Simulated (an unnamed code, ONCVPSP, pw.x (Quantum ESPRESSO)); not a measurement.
From atom to crystal: ONCV potential for Al

ONCVPSP 4.0.1.1 (patched build) input, shortened (lines: element, Z, core and valence counts, functional; n l f; lmax; l rc ep ncon nbas qcut; lloc lpopt rc5 dvloc0; l nproj debl; icmod fcfact rcfact), LDA (Perdew-Wang 92), scalar-relativistic:

```
  Al 13.00    3    2  -001012      upf
    1    0    2.00
    2    0    2.00
    2    1    6.00
    3    0    2.00
    3    1    1.00
    2
    0    1.65    0.00    4    8    3.40
    1    2.85    0.00    5    9    3.50
    2    3.05    0.07    3    7    2.80
    4    5    1.05    0.00
    0    2    3.40
    1    2    2.80
    2    1    2.50
    3    5.75    1.40
```

Crystal test: bcc Al in pw.x 7.5, no spin, 14³ k-points, Fermi–Dirac smearing 0.01 Ry, cutoffs 50/200 Ry. The lattice is a test structure that the element need not adopt, and mesh and smearing are coarse.

pw.x input:

```
&control
  calculation='scf', prefix='x', pseudo_dir='./', outdir='./tmp', tstress=.true., disk_io='none'
/
&system
  ibrav=0, nat=1, ntyp=1, ecutwfc=50, ecutrho=200, nbnd=8,
  occupations='smearing', smearing='fd', degauss=0.01
/
&electrons
  conv_thr=1e-09, mixing_beta=0.4, electron_maxstep=70
/
ATOMIC_SPECIES
Al 1.0 Al.UPF
CELL_PARAMETERS angstrom
  -1.59470909 1.59470909 1.59470909
  1.59470909 -1.59470909 1.59470909
  1.59470909 1.59470909 -1.59470909
ATOMIC_POSITIONS crystal
Al 0.0000 0.0000 0.0000
K_POINTS automatic
14 14 14 0 0 0
```

```bash
pw.x < Al.scf.in > Al.scf.out
```

Task: How does the run end?

Result: It converges; the pressure is -0.23 GPa against 0.10 GPa from all-electron LAPW. The largest radius (3.05 bohr) exceeds half the bond length (2.61 bohr), so the spheres overlap, which is one possible source of error among others. The generator flags a localised state at positive energy (d at 23 eV). The log shows:

```
     number of electrons       =         3.00
     number of Kohn-Sham states=            8
     kinetic-energy cutoff     =      50.0000  Ry
     charge density cutoff     =     200.0000  Ry
     scf convergence threshold =      1.0E-09
     Exchange-correlation= SLA  PW   NOGX NOGC
     number of k points=   104  Fermi-Dirac smearing, width (Ry)=  0.0100
     iteration #  1     ecut=    50.00 Ry     beta= 0.40
     total energy              =      -4.94007926 Ry
     estimated scf accuracy    <       0.00560915 Ry
     iteration #  2     ecut=    50.00 Ry     beta= 0.40
     total energy              =      -4.93929910 Ry
     estimated scf accuracy    <       0.00175846 Ry
     iteration #  3     ecut=    50.00 Ry     beta= 0.40
     total energy              =      -4.93938088 Ry
     estimated scf accuracy    <       0.00000153 Ry
     iteration #  4     ecut=    50.00 Ry     beta= 0.40
     total energy              =      -4.93939117 Ry
     estimated scf accuracy    <       0.00000002 Ry
     iteration #  5     ecut=    50.00 Ry     beta= 0.40
     total energy              =      -4.93939119 Ry
     estimated scf accuracy    <          2.3E-09 Ry
     iteration #  6     ecut=    50.00 Ry     beta= 0.40
     total energy              =      -4.93939119 Ry
     estimated scf accuracy    <          3.2E-09 Ry
     iteration #  7     ecut=    50.00 Ry     beta= 0.40
     the Fermi energy is     7.8958 ev
!    total energy              =      -4.93939119 Ry
     estimated scf accuracy    <          1.8E-10 Ry
     smearing contrib. (-TS)   =      -0.00172326 Ry
     The total energy is F=E-TS. E is the sum of the following terms:
     one-electron contribution =       2.98473650 Ry
     hartree contribution      =       0.00477995 Ry
     xc contribution           =      -2.49290334 Ry
     ewald contribution        =      -5.43428105 Ry
     convergence has been achieved in   7 iterations
          total   stress  (Ry/bohr**3)                   (kbar)     P=       -2.31
     Message from routine punch:
     Nothing written, as per user request (disk_io='none')
```

Time and hardware: one of the runs behind this, made with ONCVPSP, needed 4.4 s (wall time) on one thread of Arm Neoverse N1. The command was `oncvpsp.x < Al.dat > Al.out`. The host was shared, so the time is rough.
